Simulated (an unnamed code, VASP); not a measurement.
# AlIn in two plane-wave programs, part 2 of 2

Wanted: the spread between two codes on one cell, functional and k mesh. The cell is generated by rule, not measured, and may not be a known phase. The cell is taken from a series of runs on this material, whose earlier steps may have relaxed, scaled, displaced or heated it; both programs get it as it stands.

VASP 6.6.1 and the unnamed code.

So far. Step 2 (VASP: single point, PBEsol, pair 1): The run ends at a pressure of -1.32 GPa, with forces up to 0.36 eV/Å. Step 3 (unnamed code: single point, PBEsol, pair 1): The run ends at a pressure of -1.32 GPa, with forces up to 0.36 eV/Å.

### 5. VASP: single point, PBEsol, pair 2

Level of this step: PBEsol; plane waves and PAW (Al, In_d); invented cell (VASP).

With cell and atoms fixed, the geometry can't cause a difference; cores, projectors, grids and the points listed under the comparison can.

The input, INCAR:

```
SYSTEM = AlIn
PREC = Accurate
ENCUT = 500
EDIFF = 1E-06
NELM = 120
ISMEAR = 1
SIGMA = 0.2
LREAL = .FALSE.
ALGO = Normal
GGA = PS
NBANDS = 40
LORBIT = 11
LWAVE = .FALSE.
LCHARG = .FALSE.
ISIF = 2
LASPH = .TRUE.
GGA_COMPAT = .FALSE.
KPAR = 2
```

The input, POSCAR:

```
AlIn
1.0
    0.0000000000      0.0000000000     -5.7036097157
    5.7036097157      0.0000000000      0.0000000000
    2.8518048579     -5.7036097157     -2.8518048579
Al In
4 4
Direct
    0.4754541410      0.0000000000      0.0000000000
    0.0245458590      0.5000000000      0.0000000000
    0.2254541410      0.2500000000      0.5000000000
    0.7745458590      0.7500000000      0.5000000000
    0.5210787057      0.5000000000      0.0000000000
    0.9789212943      0.0000000000      0.0000000000
    0.2710787057      0.7500000000      0.5000000000
    0.7289212943      0.2500000000      0.5000000000
```

The input, KPOINTS:

```
Automatic mesh
0
Gamma
8 8 8
0 0 0
```

The projector-augmented-wave data sets are Al and In_d (PBE family, release 64).

Launch:

```console
$ mpirun -np 2 vasp_std
```

Numbers of over 12 decimals in the logs are rounded to 6 here.

Log:

```text
[banner, memory and clock lines left out]
running    2 mpi-ranks, on    1 nodes
[...]
[... a notice as in an earlier step ...]

 LDA part: xc-table for (Slater+PW92), standard interpolation
 POSCAR, INCAR and KPOINTS ok, starting setup
[...]
entering main loop
       N       E                     dE             d eps       ncg     rms          rms(c)
DAV:   1     0.552814995846E+03    0.55281E+03   -0.27619E+04  7600   0.179E+03
DAV:   2     0.286391048188E+02   -0.52418E+03   -0.51114E+03  7624   0.451E+02
DAV:   3    -0.242027520080E+02   -0.52842E+02   -0.50978E+02  9144   0.166E+02
DAV:   4    -0.262425762862E+02   -0.20398E+01   -0.20226E+01  9088   0.347E+01
[...]
DAV:  10    -0.260335979725E+02   -0.20168E-05   -0.11250E-04 11368   0.814E-02    0.183E-02
DAV:  11    -0.260336008777E+02   -0.29052E-05   -0.47842E-06  8024   0.137E-02    0.113E-02
DAV:  12    -0.260336006662E+02    0.21144E-06   -0.34446E-07  5024   0.534E-03
   1 F= -.26033601E+02 E0= -.26033989E+02  d E =0.116568E-02
```

Parts of OUTCAR (step 5):

```text
  Total       -0.5606998     -0.3286061     -0.0708609      0.0000000     -0.0000000      0.0000000
  in kB       -4.8416297     -2.8375063     -0.6118826      0.0000000     -0.0000000      0.0000000
  external PRESSURE =      -2.7636729 kB  Pullay stress =       0.0000000 kB

 POSITION                                       TOTAL-FORCE (eV/Angst)
 -----------------------------------------------------------------------------------
      0.00000      0.00000     -2.71180         0.000000     -0.027838      0.036671
      2.85180      0.00000     -0.14000         0.000000     -0.027838     -0.036671
      2.85180     -2.85180     -2.71180        -0.000000      0.027838      0.036671
      5.70361     -2.85180     -5.84361        -0.000000      0.027838     -0.036671
      2.85180      0.00000     -2.97203         0.000000     -0.019600     -0.146986
      0.00000      0.00000     -5.58339         0.000000     -0.019600      0.146986
      5.70361     -2.85180     -2.97203        -0.000000      0.019600     -0.146986
      2.85180     -2.85180     -5.58339        -0.000000      0.019600      0.146986
 -----------------------------------------------------------------------------------
    total drift:                                0.000000     -0.000000     -0.000000

  FREE ENERGIE OF THE ION-ELECTRON SYSTEM (eV)
  ---------------------------------------------------
  free  energy   TOTEN  =       -26.0336006662 eV

  energy  without entropy=      -26.0347663507  energy(sigma->0) =      -26.03398923

[... 1 part as in an earlier step ...]

[... 2 further parts left out ...]
[key lines of the parts left out:]
E-fermi :   6.5104
```

The run ends at a pressure of -0.28 GPa, with forces up to 0.15 eV/Å.

### 6. The unnamed code: single point, PBEsol, pair 2

The same cell, functional, mesh and smearing now go to the unnamed code, which takes its cutoff from its data sets.

The cell is taken from a series of runs on this material, whose earlier steps may have relaxed, scaled, displaced or heated it; both programs get it as it stands.

The input, input.yaml:

```yaml
crystal:
  lattice:
    - [0.0, 0.0, -5.7036097157]
    - [5.7036097157, 0.0, 0.0]
    - [2.8518048579, -5.7036097157, -2.8518048579]
  atoms:
    - { symbol: Al, position: [0.475454141, 0.0, 0.0] }
    - { symbol: Al, position: [0.024545859, 0.5, 0.0] }
    - { symbol: Al, position: [0.225454141, 0.25, 0.5] }
    - { symbol: Al, position: [0.774545859, 0.75, 0.5] }
    - { symbol: In, position: [0.5210787057, 0.5, 0.0] }
    - { symbol: In, position: [-0.0210787057, 0.0, 0.0] }
    - { symbol: In, position: [0.2710787057, 0.75, 0.5] }
    - { symbol: In, position: [0.7289212943, 0.25, 0.5] }
kpoints:
  mp_grid: { grid: [8, 8, 8] }
hamiltonian:
  xc: pbesol
scf:
  occupations: { method: methfessel_paxton, width: 0.2 }
output:
  forces: true
  stress: true
  eigenvalues: true
```

Launch:

```console
$ dft run input.yaml --threads 4 --pin off --max-ram 7168MiB --backend cpu --events-out ev --progress --plain --runs-dir out
```

Log:

```text
[...]
Crystal: 8 atoms, lattice volume = 185.545 Å³
Basis set: ecut = 420 eV, 3611 PW (Γ), exchange–correlation on 80×80×96 points (8 copies of the dense FFT grid, shifted against one another)
Bands: 40, of which v1, the nominal top of the filled ones, is band 32 counted from 1 (31 counted from 0)
Symmetry: 8 space group operations
[...]
k-points: 95 of 512
[...]
k-point 0: bands = [... 28 lower, 5.2183, 5.2511, 5.2547, 7.2828, 7.3158, 7.3862, 10.4660, 10.4852, ... 4 higher]
  k-point 1: bands = [... 28 lower, 4.8325, 5.8130, 5.8470, 7.3472, 7.3903, 7.4609, 10.1231, 10.2260, ... 4 higher]
  k-point 2: bands = [... 28 lower, 6.1322, 6.4626, 6.4919, 7.5492, 7.6101, 7.6826, 9.4419, 9.6744, ... 4 higher]
  k-point 94: bands = [... 28 lower, 8.3408, 8.3408, 8.3683, 8.3683, 10.2039, 10.2039, 10.2188, 10.2188, ... 4 higher]
[key lines of the parts left out:]
SCF converged after 7 iterations
Free energy (F): -24197.545606 eV
Fermi energy:    8.019229 eV
P = ⅓ Tr σ = -0.2693 GPa (-2.693 kbar)
```

It took 6.8 s on 4 threads of Intel Xeon 6975P-C (Granite Rapids), shared host; peak memory 0.92 GiB.

The run ends at a pressure of -0.27 GPa, with forces up to 0.15 eV/Å.

### 7. Comparison

The two programs side by side:

```
      quantity  unnamed  VASP  difference
pressure (GPa)   -0.27  -0.28       +0.01
```

Forces (eV/Å; atoms numbered as in POSCAR):

```
atom        unnamed x, y, z           VASP x, y, z
 Al1   0.000, -0.028, 0.036   0.000, -0.028, 0.037
 Al2  0.000, -0.028, -0.036  0.000, -0.028, -0.037
 Al3    0.000, 0.028, 0.036    0.000, 0.028, 0.037
 Al4   0.000, 0.028, -0.036   0.000, 0.028, -0.037
 In5  0.000, -0.020, -0.147  0.000, -0.020, -0.147
 In6   0.000, -0.020, 0.147   0.000, -0.020, 0.147
 In7   0.000, 0.020, -0.147   0.000, 0.020, -0.147
 In8    0.000, 0.020, 0.147    0.000, 0.020, 0.147
```

The forces differ by 0.2 meV/Å r.m.s., which is 0.4 % of the r.m.s. force of 0.063 eV/Å (both taken over all components).

### 8. The unnamed code: single point, PBEsol, pair 3

A single point takes one fixed geometry, so differences don't come from the geometry; what else differs is listed under the comparison.

The cell is taken from a series of runs on this material, whose earlier steps may have relaxed, scaled, displaced or heated it; both programs get it as it stands.

input.yaml, the sections that differ from step 6:

```yaml
crystal:
  lattice:
    - [0.0, 0.0, -5.7036097157]
    - [5.7036097157, 0.0, 0.0]
    - [2.8518048579, -5.7036097157, -2.8518048579]
  atoms:
    - { symbol: Al, position: [0.4614279358, 0.0, 0.0] }
    - { symbol: Al, position: [0.0385720642, 0.5, 0.0] }
    - { symbol: Al, position: [0.2114279358, 0.25, 0.5] }
    - { symbol: Al, position: [0.7885720642, 0.75, 0.5] }
    - { symbol: In, position: [0.5331236804, 0.5, 0.0] }
    - { symbol: In, position: [-0.0331236804, 0.0, 0.0] }
    - { symbol: In, position: [0.2831236804, 0.75, 0.5] }
    - { symbol: In, position: [0.7168763196, 0.25, 0.5] }
# kpoints, hamiltonian, scf, output: as in step 6
```

Log:

```text
[...]
Crystal: 8 atoms, lattice volume = 185.545 Å³
Basis set: ecut = 420 eV, 3611 PW (Γ), exchange–correlation on 80×80×96 points (8 copies of the dense FFT grid, shifted against one another)
Bands: 40, of which v1, the nominal top of the filled ones, is band 32 counted from 1 (31 counted from 0)
Symmetry: 8 space group operations
[...]
k-points: 95 of 512
[...]
k-point 0: bands = [... 28 lower, 5.1828, 5.2625, 5.2710, 7.2859, 7.3161, 7.4883, 10.5162, 10.5669, ... 4 higher]
  k-point 1: bands = [... 28 lower, 4.8431, 5.7787, 5.8611, 7.3506, 7.3898, 7.5628, 10.1837, 10.2666, ... 4 higher]
  k-point 2: bands = [... 28 lower, 6.1402, 6.4360, 6.5067, 7.5528, 7.6065, 7.7838, 9.4811, 9.6960, ... 4 higher]
  k-point 94: bands = [... 28 lower, 8.3456, 8.3456, 8.3873, 8.3873, 10.2380, 10.2380, 10.2602, 10.2602, ... 4 higher]
[key lines of the parts left out:]
SCF converged after 7 iterations
Free energy (F): -24197.608982 eV
Fermi energy:    8.040389 eV
P = ⅓ Tr σ = -0.5578 GPa (-5.578 kbar)
```

Elapsed: 6.9 s, on 4 threads of Intel Xeon 6975P-C (Granite Rapids), shared host; peak memory 0.91 GiB.

The run ends at a pressure of -0.56 GPa, with forces up to 0.22 eV/Å.

### 9. VASP: single point, PBEsol, pair 3

The same cell, functional, mesh and smearing now go to VASP, with its own data sets.

INCAR is that of step 5.

The input, POSCAR:

```
AlIn
1.0
    0.0000000000      0.0000000000     -5.7036097157
    5.7036097157      0.0000000000      0.0000000000
    2.8518048579     -5.7036097157     -2.8518048579
Al In
4 4
Direct
    0.4614279358      0.0000000000      0.0000000000
    0.0385720642      0.5000000000      0.0000000000
    0.2114279358      0.2500000000      0.5000000000
    0.7885720642      0.7500000000      0.5000000000
    0.5331236804      0.5000000000      0.0000000000
    0.9668763196      0.0000000000      0.0000000000
    0.2831236804      0.7500000000      0.5000000000
    0.7168763196      0.2500000000      0.5000000000
```

KPOINTS is that of step 5.

Launch:

```console
$ mpirun -np 2 vasp_std
```

Log:

```text
[... set-up lines as in an earlier step ...]
 entering main loop
       N       E                     dE             d eps       ncg     rms          rms(c)
DAV:   1     0.550716240221E+03    0.55072E+03   -0.27423E+04  7600   0.180E+03
DAV:   2     0.280572069936E+02   -0.52266E+03   -0.50969E+03  7648   0.451E+02
DAV:   3    -0.243160791577E+02   -0.52373E+02   -0.50621E+02  9128   0.166E+02
DAV:   4    -0.263124037751E+02   -0.19963E+01   -0.19870E+01  9104   0.345E+01
[...]
DAV:  10    -0.260971730144E+02   -0.26290E-05   -0.12695E-04 11520   0.909E-02    0.204E-02
DAV:  11    -0.260971757088E+02   -0.26943E-05   -0.52510E-06  8264   0.146E-02    0.133E-02
DAV:  12    -0.260971756541E+02    0.54619E-07   -0.46228E-07  5152   0.665E-03
   1 F= -.26097176E+02 E0= -.26097635E+02  d E =0.137916E-02
```

From OUTCAR (step 9):

```text
  Total       -1.1580296     -0.7772384     -0.0218494      0.0000000     -0.0000000      0.0000000
  in kB       -9.9995591     -6.7114355     -0.1886690      0.0000000     -0.0000000      0.0000000
  external PRESSURE =      -5.6332212 kB  Pullay stress =       0.0000000 kB

 POSITION                                       TOTAL-FORCE (eV/Angst)
 -----------------------------------------------------------------------------------
      0.00000      0.00000     -2.63180         0.000000     -0.066635      0.044448
      2.85180      0.00000     -0.22000         0.000000     -0.066635     -0.044448
      2.85180     -2.85180     -2.63180        -0.000000      0.066635      0.044448
      5.70361     -2.85180     -5.92361        -0.000000      0.066635     -0.044448
      2.85180      0.00000     -3.04073         0.000000     -0.046348     -0.215765
      0.00000      0.00000     -5.51469         0.000000     -0.046348      0.215765
      5.70361     -2.85180     -3.04073        -0.000000      0.046348     -0.215765
      2.85180     -2.85180     -5.51469        -0.000000      0.046348      0.215765
 -----------------------------------------------------------------------------------
    total drift:                               -0.000000      0.000000      0.000000

  FREE ENERGIE OF THE ION-ELECTRON SYSTEM (eV)
  ---------------------------------------------------
  free  energy   TOTEN  =       -26.0971756541 eV

  energy  without entropy=      -26.0985548177  energy(sigma->0) =      -26.09763538

[... 2 parts as in an earlier step ...]

[... 1 further part left out ...]
[key lines of the parts left out:]
E-fermi :   6.5314
```

The run ends at a pressure of -0.56 GPa, with forces up to 0.22 eV/Å.

### 10. Differences

The two programs side by side:

```
      quantity  unnamed  VASP  difference
pressure (GPa)   -0.56  -0.56       +0.01
```

Forces (eV/Å; atoms numbered as in POSCAR):

```
atom        unnamed x, y, z           VASP x, y, z
 Al1   0.000, -0.067, 0.044   0.000, -0.067, 0.044
 Al2  0.000, -0.067, -0.044  0.000, -0.067, -0.044
 Al3    0.000, 0.067, 0.044    0.000, 0.067, 0.044
 Al4   0.000, 0.067, -0.044   0.000, 0.067, -0.044
 In5  0.000, -0.046, -0.216  0.000, -0.046, -0.216
 In6   0.000, -0.046, 0.216   0.000, -0.046, 0.216
 In7   0.000, 0.046, -0.216   0.000, 0.046, -0.216
 In8    0.000, 0.046, 0.216    0.000, 0.046, 0.216
```

The forces differ by 0.4 meV/Å r.m.s., which is 0.4 % of the r.m.s. force of 0.096 eV/Å (both taken over all components).

### 11. Outcome

| Property | Result |
| --- | --- |
| r.m.s. force difference (single point, PBEsol, pair 1) | 1.0 meV/Å |
| r.m.s. force difference (single point, PBEsol, pair 2) | 0.24 meV/Å |
| r.m.s. force difference (single point, PBEsol, pair 3) | 0.38 meV/Å |

**Reading.** The r.m.s. force difference is 1.0 meV/Å (single point, PBEsol, pair 1), within the 12 meV/Å picked in this series as the mark of a large difference. 5 further pairs of this series are not shown here. Such differences can come from data sets, numerical settings and the points named under the comparisons, not from the functional's error against experiment.

[Lines on the potential files, build, host, timing and source positions are cut from VASP's logs without a mark.]

[Logs are printed without paths, hosts, clocks, repeated set-up lines and the standing remarks that a program may print on its own settings, such as how far it seeks lower states.]

[Hosts, paths, dates, database ids (printed as entryN), source tags and the programs' standing remarks are cut or masked in the printed files.]

[VASP runs that did not converge can be left out without a line of their own.]
